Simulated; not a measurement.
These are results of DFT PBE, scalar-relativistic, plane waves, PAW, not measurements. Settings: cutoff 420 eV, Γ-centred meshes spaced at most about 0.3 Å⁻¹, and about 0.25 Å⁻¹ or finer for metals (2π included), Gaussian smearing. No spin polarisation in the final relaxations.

Temperature and zero-point effects are left out. All come from trial cells, and lower structures may exist.

Question: Order these relaxed structures of ReRhO by energy, lowest first, with the energy over the lowest of them.
A.

```cif
data_structure
_symmetry_space_group_name_H-M 'P4/mmm'
_symmetry_Int_Tables_number 123
_cell_length_a 2.9753
_cell_length_b 2.9753
_cell_length_c 4.2190
_cell_angle_alpha 90.000
_cell_angle_beta 90.000
_cell_angle_gamma 90.000
_cell_volume 37.35
loop_
_atom_site_label
_atom_site_type_symbol
_atom_site_symmetry_multiplicity
_atom_site_Wyckoff_symbol
_atom_site_fract_x
_atom_site_fract_y
_atom_site_fract_z
_atom_site_occupancy
Re1 Re 1 b 0.00000 0.00000 0.50000 1
Rh1 Rh 1 c 0.50000 0.50000 0.00000 1
O1 O 1 d 0.50000 0.50000 0.50000 1
```

B.

```cif
data_structure
_symmetry_space_group_name_H-M 'P6_3/mmc'
_symmetry_Int_Tables_number 194
_cell_length_a 3.4174
_cell_length_b 3.4174
_cell_length_c 7.7132
_cell_angle_alpha 90.000
_cell_angle_beta 90.000
_cell_angle_gamma 120.000
_cell_volume 78.01
loop_
_atom_site_label
_atom_site_type_symbol
_atom_site_symmetry_multiplicity
_atom_site_Wyckoff_symbol
_atom_site_fract_x
_atom_site_fract_y
_atom_site_fract_z
_atom_site_occupancy
Re1 Re 2 c 0.66667 0.33333 0.75000 1
Rh1 Rh 2 a 0.00000 0.00000 0.50000 1
O1 O 2 d 0.33333 0.66667 0.75000 1
```

C.

```cif
data_structure
_symmetry_space_group_name_H-M 'P4/mmm'
_symmetry_Int_Tables_number 123
_cell_length_a 3.5757
_cell_length_b 3.5757
_cell_length_c 3.7499
_cell_angle_alpha 90.000
_cell_angle_beta 90.000
_cell_angle_gamma 90.000
_cell_volume 47.95
loop_
_atom_site_label
_atom_site_type_symbol
_atom_site_symmetry_multiplicity
_atom_site_Wyckoff_symbol
_atom_site_fract_x
_atom_site_fract_y
_atom_site_fract_z
_atom_site_occupancy
Re1 Re 1 c 0.50000 0.50000 0.00000 1
Rh1 Rh 1 a 0.00000 0.00000 0.00000 1
O1 O 1 d 0.50000 0.50000 0.50000 1
```

D.

```cif
data_structure
_symmetry_space_group_name_H-M 'P-6m2'
_symmetry_Int_Tables_number 187
_cell_length_a 3.9803
_cell_length_b 3.9803
_cell_length_c 2.6886
_cell_angle_alpha 90.000
_cell_angle_beta 90.000
_cell_angle_gamma 120.000
_cell_volume 36.89
loop_
_atom_site_label
_atom_site_type_symbol
_atom_site_symmetry_multiplicity
_atom_site_Wyckoff_symbol
_atom_site_fract_x
_atom_site_fract_y
_atom_site_fract_z
_atom_site_occupancy
Re1 Re 1 b 0.00000 0.00000 0.50000 1
Rh1 Rh 1 c 0.33333 0.66667 0.00000 1
O1 O 1 e 0.66667 0.33333 0.00000 1
```

Answer: C (0 meV/atom), B (180 meV/atom), D (395 meV/atom), A (517 meV/atom). Forms: C P4/mmm; B P6_3/mmc; D P-6m2; A P4/mmm. Counting O atoms around Re and Rh (those within 1.25 times the shortest such distance or 1.15 times the sum of covalent radii; the shortest distance is added where it exceeds 1.18 times the sum of covalent radii): C has Re 2, Rh 8 from 3.1 Å; B has Re 3, Rh 6 from 2.8 Å; D has Re 6 from 2.7 Å, Rh 3; A has Re 4, Rh 2. Even the lowest lies +0.06 eV/atom against the elements.

These runs have no spin–orbit coupling, which can matter for Re. Cells relaxed within their symmetry can be saddle points. Some candidate types were left out of the draw beforehand, so a known form may be missing.

Time and hardware: 4 of the runs behind this (PBE cell relaxation; inputs of 3 to 6 atoms) needed 89 s to 5 min of wall time each, on one thread of Arm Neoverse N1. Launch command: `dft run input.yaml --threads 1 --pin off --max-ram 2560MiB --backend cpu --events-out ev --progress --plain --runs-dir out`. The hosts were shared, and the program was a development build.
